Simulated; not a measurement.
An input for a plane-wave PAW code:

```yaml
crystal:
  lattice:
    - [6.0081644858, 0.0, 0.0]
    - [0.0, 6.0081644858, 0.0]
    - [0.0, 0.0, 6.0081644858]
  atoms:
    - { symbol: Th, position: [0.0, 0.0, 0.0] }
    - { symbol: I, position: [0.5, 0.0, 0.0] }
    - { symbol: I, position: [0.0, 0.0, 0.5] }
    - { symbol: I, position: [0.0, 0.5, 0.0] }
basis:
  ecutwfc: 420
  ecutrho_ratio: 4
kpoints:
  mp_grid: { grid: [6, 6, 6] }
hamiltonian:
  xc: pbesol
scf:
  occupations: { method: gaussian, width: 0.05 }
output:
  forces: true
  stress: true
  eigenvalues: true
```

Launched as:
```sh
dft run input.yaml --threads 4 --pin off --max-ram 4096MiB --backend cpu --events-out ev --progress --plain --runs-dir out
```

This is a trial structure; measured cells of the compound in the Crystallography Open Database are in space group Cccm. The ideal cubic cell shuts out tilts of the octahedra, which such structures often take.

Output, machine lines left out:

```
Pseudopotentials: kind: paw
Pseudopotential: Th, paw, valence charge 12, recommended cutoff 420 eV (normal), Th.paw
Pseudopotential: I, paw, valence charge 17, recommended cutoff 420 eV (normal), I.paw
Crystal: 4 atoms, lattice volume = 216.883 Å³
Basis set: ecut = 420 eV, 4169 PW (Γ), exchange–correlation on 90×90×90 points (8 copies of the dense FFT grid, shifted against one another)
Bands: 38, of which v1, the nominal top of the filled ones, is band 32 counted from 1 (31 counted from 0)
Symmetry: 48 space group operations
Space group: Pm-3m (ITA 221), of the structure as read, at distance tolerance 6.0e-5 Å
k-points: 20 of 216
Initial density: superposition of atomic densities (neutral atoms: chi_scale 0, normalization atom), corrected by the library's trained network
Initial wavefunctions: pseudopotential atomic-orbital guess
Functional: x = pbesol(κ = 0.804, μ = 0.12346), c = pbesol(β = 0.046)
```

SCF trace (energy estimate counted from the last row):
```
iteration   ΔE (eV)  density residual (eV)
        1    -0.017                5.86e-2
        2  -2.1e-03                7.38e-3
        3  -1.6e-04                5.93e-4
        4  -4.3e-05                9.24e-5
        5  -1.0e-06                9.37e-6
        6  -1.0e-06                1.26e-6
        7     0.000                9.79e-8
```

```
SCF 1 converged in 7 iterations: F = -35356.603293 eV  dr2 = 9.79e-8
SCF converged after 7 iterations
Free energy (F): -35356.603293 eV
E sigma→0 (E₀):  -35356.600157 eV
Entropy (-TS):   -0.006272 eV (-1.568 meV/atom)
Fermi energy:    5.604299 eV
--- Per-component energies (eV) ---
  E_band       = -1395.966799
  E_kinetic    = 795.197741
  E_local      = -8592.808715  (includes V_loc(G=0)·N_el)
  E_nonlocal   = -104.293299
  E_hartree    = 4185.072861
  E_xc         = -766.682804
  E_vxc        = -562.081426  (∫ρ·V_xc dr)
  E_paw        = -26085.865234  (= ΣΔE_a)
  E_vpaw       = -1302.132579  (= ΣTr[D̂ρ^β])
  E_aug_tail   = 0.000029  (compensation charges beyond the density's cutoff)
  E_ewald      = -4788.591354
  E_core_change = 1.373755  (= ΣΔE_core)
  E_smearing   = -0.006272  (= −TS)
--- Forces (eV/Å), atoms counted from 1 ---
  atom   1  Th     0.00000000     0.00000000     0.00000000
  atom   2  I      0.00000000     0.00000000     0.00000000
  atom   3  I      0.00000000     0.00000000     0.00000000
  atom   4  I      0.00000000     0.00000000     0.00000000
--- Stress (GPa, compression-positive) ---
        1.280223       0.000000       0.000000
        0.000000       1.280223       0.000000
        0.000000       0.000000       1.280223
  P = ⅓ Tr σ = 1.2802 GPa (12.802 kbar)
```

In short (PBEsol): pressure 1.3 GPa, gap on the mesh zero (metallic).

Cost: 6 s on 4 threads of Arm Neoverse N1, on a shared host, peak memory 0.68 GiB.

For elements this heavy, spin–orbit coupling would shift levels and gaps; it isn't included here. The cell is a metal with an odd number of electrons, and spin polarisation wasn't tried.
